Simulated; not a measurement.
Level of theory: DFT PBE, scalar-relativistic, plane waves, PAW. All cells share a 420 eV cutoff and Γ-centred k meshes spaced at most about 0.3 Å⁻¹ (about 0.25 or finer for metals, 2π included). No spin polarisation.

These are static total energies at zero pressure.

Compare these two cells of MgCd2Te3, each relaxed at this level.

A.

```
CELL_PARAMETERS angstrom
4.30342 0.00000 0.00000
-2.15171 3.72688 0.00000
0.00000 0.00000 21.17305
ATOMIC_POSITIONS crystal
Mg 0.00000 0.00000 0.08088
Mg 0.00000 0.00000 0.91912
Cd 0.00000 0.00000 0.41493
Cd 0.00000 0.00000 0.75472
Cd 0.00000 0.00000 0.24528
Cd 0.00000 0.00000 0.58507
Te 0.33333 0.66667 0.00000
Te 0.33333 0.66667 0.33013
Te 0.33333 0.66667 0.66987
Te 0.66667 0.33333 0.16024
Te 0.66667 0.33333 0.50000
Te 0.66667 0.33333 0.83976
```

B.

```
CELL_PARAMETERS angstrom
-2.33040 2.33040 9.84085
2.33040 -2.33040 9.84085
2.33040 2.33040 -9.84085
ATOMIC_POSITIONS crystal
Mg 0.00000 0.00000 0.00000
Cd 0.33437 0.33437 0.00000
Cd 0.66563 0.66563 0.00000
Te 0.91918 0.41918 0.50000
Te 0.58082 0.08082 0.50000
Te 0.25000 0.75000 0.50000
```

**Question.** Which is lower in energy, and by how much?

**Answer.** B is lower, by 155 meV/atom. A has Mg and Cd ordered on nickel arsenide sites, space group P-6m2 (No. 187), 28.3 Å³/atom and no gap on its mesh; B has Mg and Cd ordered on zinc blende sites, space group I-4m2 (No. 119), 35.6 Å³/atom and a gap of 1.10 eV. Counting Te atoms around Cd and Mg (those within 1.25 times the shortest such distance or 1.15 times the sum of covalent radii, 1.27 where that leaves under three), A has Mg 6, Cd 6 and B has Mg 4, Cd 4. The lower one is the more open, so pressure narrows the difference. Both come from invented guesses.

These runs have no spin–orbit coupling, which can matter for Te. Kohn–Sham gaps at this level usually fall short of measured ones. The missing spin–orbit coupling can work the other way here. Cells relaxed within their symmetry can be saddle points.
